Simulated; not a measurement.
**K2Be2PbSF8 single point**

input.yaml

```yaml
crystal:
  lattice:
    - [5.813453, 0.018233, 0.030309]
    - [-2.890936, 4.891529, -0.039052]
    - [-2.863496, 1.589862, 7.184209]
  atoms:
    - { symbol: Be, position: [0.409097, 0.589493, 0.219737] }
    - { symbol: Be, position: [0.597873, 0.40625, 0.77805] }
    - { symbol: K, position: [0.215152, 0.800942, 0.620196] }
    - { symbol: K, position: [0.786106, 0.190883, 0.380969] }
    - { symbol: F, position: [0.327563, 0.671492, 0.985793] }
    - { symbol: F, position: [0.667856, 0.326436, 0.003412] }
    - { symbol: Pb, position: [0.998953, 0.995997, 0.996169] }
    - { symbol: F, position: [0.28371, 0.720984, 0.289755] }
    - { symbol: F, position: [0.272286, 0.270847, 0.29014] }
    - { symbol: F, position: [0.738774, 0.718657, 0.292051] }
    - { symbol: F, position: [0.726552, 0.275399, 0.711137] }
    - { symbol: F, position: [0.262917, 0.283189, 0.713063] }
    - { symbol: F, position: [0.719347, 0.741951, 0.711703] }
    - { symbol: S, position: [0.559845, 0.562067, 0.490555] }
kpoints:
  mp_grid: { grid: [4, 4, 3], shift: [0.5, 0.0, 0.5] }
magnetization:
  spin_polarized: false
scf:
  occupations: { method: gaussian, width: 0.2522 }
  lower_state_search: "off"
  max_iter: 200
hamiltonian:
  pseudopotentials: { kind: paw }
  xc: { exchange: r2scan, correlation: pbesol }
total_charge: 1
basis:
  ecutwfc: 500
  fft_grid_basis: typed
output:
  forces: true
  stress: true
  eigenvalues: true
  bader: true
  populations: true
  elf: true
  write_potential: true
  volumetric_format: npy
  dos:
    e_range: [-12, 8]
    de: 0.05
    projected: { site_lists: { Be: [Be], F: [F], K: [K], Pb: [Pb], S: [S] } }
checkpoint:
  read: saved_state
```

The saved state is an earlier solution for the same cell, perhaps on another mesh. 

Parts of the output:

```
Pseudopotentials: kind: paw
Pseudopotential: Be, paw, valence charge 2, recommended cutoff 500 eV (meta_gga), Be.paw
Pseudopotential: K, paw, valence charge 9, recommended cutoff 500 eV (meta_gga), K.paw
Pseudopotential: F, paw, valence charge 7, recommended cutoff 500 eV (meta_gga), F.paw
Pseudopotential: Pb, paw, valence charge 14, recommended cutoff 500 eV (meta_gga), Pb.paw
Pseudopotential: S, paw, valence charge 6, recommended cutoff 500 eV (meta_gga), S.paw
Functional definition: unnamed
  exchange = r2scan_x
  correlation = pbe_c(beta = 0.046)
Crystal: 14 atoms, lattice volume = 205.322 Å³
Basis set: ecut = 500 eV, 5227 PW (Γ), exchange–correlation on 180×180×240 points (64 copies of the dense FFT grid, shifted against one another)
Bands: 63, of which v1, the nominal top of the filled ones, is band 49 counted from 1 (48 counted from 0)
Symmetry: 1 space group operations
Space group: P1 (ITA 1), of the structure as read, at distance tolerance 5.9e-5 Å
k-points: 24 of 48 (time reversal used)
Initial density: read from a saved state, or passed on in memory by an earlier SCF of this step, an earlier step, the calling program or the single point that the run made first
Functional: x = r2scan, c = pbesol(β = 0.046); τ floored in thin density (d = 2e-4 eV/Å³)
Free energy (F): -22626.3246 eV
Harris-Foulkes:  -22626.3246 eV  (|F-HF|=1.72e-8)
Internal energy: -22626.1289 eV  (E = F + TS)
E sigma→0 (E₀):  -22626.2268 eV
Entropy (-TS):   -0.1957 eV (-13.977 meV/atom)
Fermi energy:    4.9780 eV
--- Per-component energies (eV) ---
  E_band       = -723.8569
  E_kinetic    = 2607.1574
  E_local      = -7213.3784  (includes V_loc(G=0)·N_el)
  E_nonlocal   = 992.0894
  E_hartree    = 2677.4549
  E_xc         = -1240.6461
  E_vxc        = -1657.4383  (∫ρ·V_xc dr)
  E_paw        = -14390.0461  (= ΣΔE_a)
  E_vpaw       = -956.5932  (= ΣTr[D̂ρ^β])
  E_aug_tail   = 0.0082  (compensation charges beyond the density's cutoff)
  E_vtau       = 149.3867  (kinetic-family band-sum trace: ∫τ·v_τ [+ j·A + Jᵃ·Aᵃ] dr)
  E_ewald      = -6059.2663
  E_core_change = 0.4980  (= ΣΔE_core)
  E_smearing   = -0.1957  (= −TS)
  E_deformation_potential = 12.2427  (in the stress; not in F)
--- Forces (eV/Å), atoms counted from 1 ---
  atom   1  Be    -1.5281    -0.7379    -5.2949
  atom   2  Be    -0.5057    -1.0329     3.9362
  atom   3  K      0.0868     0.0835     0.2825
  atom   4  K      0.0767     0.4020    -0.2082
  atom   5  F      0.2240    -0.0015     1.8999
  atom   6  F      0.0139     0.1974    -1.2104
  atom   7  Pb     0.2520     0.3379    -0.4471
  atom   8  F     -1.6069     0.5710    -2.5196
  atom   9  F      0.3439    -1.0365    -1.5353
  atom  10  F      0.4335    -0.8786    -2.0083
  atom  11  F      0.7259    -0.6868     2.0422
  atom  12  F      0.5895     0.2861     0.5685
  atom  13  F     -0.6324     0.2755     2.6047
  atom  14  S      1.5270     2.2206     1.8899
--- Stress (GPa, compression-positive) ---
       -0.0851      -2.1669       1.7723
       -2.1669       0.4966       1.4857
        1.7724       1.4857      14.0729
  P = ⅓ Tr σ = 4.8281 GPa (48.281 kbar)
--- Löwdin populations: 14 sites ---
  site symbol       q [e]
     0     Be      0.3505
     1     Be      0.3536
     2      K      8.1552
     3      K      8.1557
     4      F      7.7182
     5      F      7.7267
     6     Pb     12.6100
     7      F      7.6246
     8      F      7.6554
     9      F      7.5005
    10      F      7.6442
    11      F      7.6555
    12      F      7.5674
    13      S      5.6818
  spilling = 0.0062 (of n_electrons = 97.0000)
--- Bader charges: 14 sites ---
  site symbol  charge [e]  shift [e]
     0     Be      1.7866     0.0003
     1     Be      1.7911     0.0003
     2      K      0.9210     0.0000
     3      K      0.9179     0.0000
     4      F     -0.8783     0.0001
     5      F     -0.8829     0.0001
     6     Pb      1.6850     0.0000
     7      F     -0.7877     0.0001
     8      F     -0.8189     0.0001
     9      F     -0.7180     0.0003
    10      F     -0.8145     0.0001
    11      F     -0.8242     0.0001
    12      F     -0.7614     0.0000
    13      S      0.3842     0.0002
```

Absolute energies hang on the potentials; compare differences alone.

Origin: a cell with a point defect, so it need not be a known compound. Caveats: many states at the Fermi level without spin polarisation, so a magnetic state may lie lower; the k mesh is coarse if the cell is a metal; atoms or cell far from equilibrium; charged cell with a uniform background; wide smearing.

Run time: the run behind this (14 atoms in its input) took 3.8 min of wall time on one thread (processor not recorded). The program was a development build.
